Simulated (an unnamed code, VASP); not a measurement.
**BP in VASP and in the unnamed code**

Contents of INCAR:

```
ALGO     = Normal         # electronic algorithm
EDIFF    = 1E-6           # SCF threshold, eV
ENCUT    = 520            # plane-wave cutoff, eV
GGA      = PE             # functional
ISIF     = 2              # what is computed and relaxed
ISMEAR   = 0              # smearing method
LASPH    = T              # aspherical terms in the spheres
LCHARG   = T              # write CHGCAR
LELF     = T              # ELF
LREAL    = F              # projectors in reciprocal space
LVHAR    = T            
LWAVE    = F              # write WAVECAR
NBANDS   = 16             # bands
NELM     = 100            # most SCF steps
PREC     = Accurate       # precision mode
SIGMA    = 0.02           # smearing width, eV
```

File KPOINTS:

```
k-points
0
Gamma
  8 6 8
```

Contents of POSCAR:

```
BP
1.0
    3.1564802839      0.0000000000      0.0000000000
    0.0000000000      4.4639371775      0.0000000000
    0.0000000000      0.0000000000      3.2327462347
B P
2 2
Direct
    0.0000000000     -0.0011427593      0.0000060500
    0.5000000000      0.4988572407      0.5000060500
    0.5000000000      0.2511427593      0.0000060500
    0.0000000000      0.7511427593      0.5000060500
```

Input for the unnamed code:

```yaml
crystal:
  lattice:
    - [3.1564802839, 0.0, 0.0]
    - [0.0, 4.4639371775, 0.0]
    - [0.0, 0.0, 3.2327462347]
  atoms:
    - { symbol: B, position: [0.0, -0.0011427593, 6.05e-06] }
    - { symbol: P, position: [0.5, 0.2511427593, 6.05e-06] }
    - { symbol: B, position: [0.5, 0.4988572407, 0.50000605] }
    - { symbol: P, position: [0.0, 0.7511427593, 0.50000605] }
basis:
  ecutwfc: 420
kpoints:
  mp_grid: { grid: [8, 6, 8] }
  band_path:
    path:
      - [[0.0, 0.0, 0.0], [0.0, 1.0, 0.0], [-0.24999999, 1.0, 0.0]]
      - [[-0.75000001, 0.0, 0.0], [0.0, 0.0, 0.0], [0.0, 0.0, 0.76222681]]
      - [[0.0, 1.0, 0.23777319], [0.0, 1.0, 0.0]]
      - [[0.0, 0.0, 0.0], [-0.5, 0.5, 0.0], [-0.5, 0.5, 0.5], [0.0, 0.5, 0.5], [0.0, 0.0, 0.0], [-0.5, 0.0, 0.5], [-0.5, 0.5, 0.5]]
    npoints: 10
hamiltonian:
  xc: pbe
  pseudopotentials: { kind: paw, paw: { folder: soft_1 } }
scf:
  occupations: { method: gaussian, width: 0.02 }
  n_extra_bands: 8
output:
  forces: true
  stress: true
  eigenvalues: true
```

Alike in both runs: task single point; functional PBE; k mesh 8 × 6 × 8; occupations gaussian, width 0.02 eV; no spin polarisation.

```csv
,VASP,unnamed code
version,VASP 6.6.1,unnamed code
potentials or method,"VASP PAW PBE potentials, release 64 (B, P)","scalar-relativistic, plane waves, PAW"
plane-wave cutoff (eV),520,420
valence electrons in the cell,16,16
```

The unnamed code gave:

| Item | Value |
| --- | --- |
| gap on the k mesh at the Fermi level (eV) | 0.97 |
| least direct gap on the mesh (eV) | 0.98 |
| pressure (GPa) | 5.6 |
| largest component of the traceless stress (GPa) | 5.63 |

Question: Which values does VASP return?

Answer: gap on the k mesh at the Fermi level (eV): 0.96; least direct gap on the mesh (eV): 0.98; pressure (GPa): 5.4; largest component of the traceless stress (GPa): 5.64.

The functional is the same, so the differences come from potentials, cutoffs and numerics.

A k mesh can miss the band edges.

How long it took:

|  | VASP | unnamed code |
| --- | --- | --- |
| wall time | not given | 4.9 s |
| run on | 1 core | 4 threads |
| processor | Intel Xeon Platinum 8259CL (Skylake/Cascade Lake) | AMD EPYC 7R43 (Zen 3) |
| launch command | `mpirun -np 1 vasp_std > vasp.out` | `dft run input.yaml --threads 4 --pin off --max-ram 10240MiB --backend cpu --events-out ev --progress --plain --runs-dir out` |

Each run was timed once on a host shared with other jobs, which can slow it. A run may also have computed things that aren't shown. The unnamed code was a development build.
